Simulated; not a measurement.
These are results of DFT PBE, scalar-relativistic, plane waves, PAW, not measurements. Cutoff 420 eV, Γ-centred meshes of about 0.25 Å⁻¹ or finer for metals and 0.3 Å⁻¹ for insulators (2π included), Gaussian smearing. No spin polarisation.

A search over trial structures of Lu3HgH4 gave this relaxed cell.

```yaml
crystal:
  lattice:
    - [3.59762, 0.00000, 0.00000]
    - [0.00000, 3.59762, 0.00000]
    - [0.00000, 0.00000, 8.56132]
  atoms:
    - { symbol: Lu, position: [0.50000, 0.50000, 0.71375] }
    - { symbol: Lu, position: [0.50000, 0.50000, 0.28625] }
    - { symbol: Lu, position: [0.00000, 0.00000, 0.00000] }
    - { symbol: Hg, position: [0.00000, 0.00000, 0.50000] }
    - { symbol: H, position: [0.50000, 0.00000, 0.85620] }
    - { symbol: H, position: [0.00000, 0.50000, 0.85620] }
    - { symbol: H, position: [0.50000, 0.00000, 0.14380] }
    - { symbol: H, position: [0.00000, 0.50000, 0.14380] }
```

Q: Is this structure dynamically stable?

A: As far as tested, yes. The phonons on a 2×2×1 q mesh of the computed 8-atom cell show no imaginary mode. (Phonon run: 10×10×4 k mesh, Gaussian smearing of 0.10 eV.) After random moves of the atoms it relaxes back. The optical modes at Γ run from 75 to 1144 cm⁻¹, and the highest mode on the mesh lies at 1159 cm⁻¹. Lu on a site of symmetry 4mm has 4 H at 2.17 Å and 4 Hg at 3.13 Å; Lu on a site of symmetry 4/mmm is surrounded by 8 H at 2.18 Å; around Hg lie 8 Lu at 3.13 Å, 8 H at 3.54 Å and 4 Hg at 3.60 Å; around H lie 4 Lu at 2.17–2.18 Å, 5 H at 2.46–2.54 Å, 8 H at 3.54–3.60 Å and 2 Hg at 3.54 Å.

These runs have no spin–orbit coupling, which can matter for Hg. Phonons of metals hang on the k mesh and the smearing.

Wall times, where recorded: PBE cell relaxation (8 atoms), 91 s on one thread; PBE phonon run, 8.6 min on 3 threads. They ran on Intel Xeon 6975P-C (Granite Rapids). Launch command of the longer: `dft run input.yaml --threads 3 --pin off --max-ram 7680MiB --backend cpu --events-out ev --progress --plain --runs-dir out`. Each time covers all that its run computed. The hosts were shared with other jobs. The program was a development build.
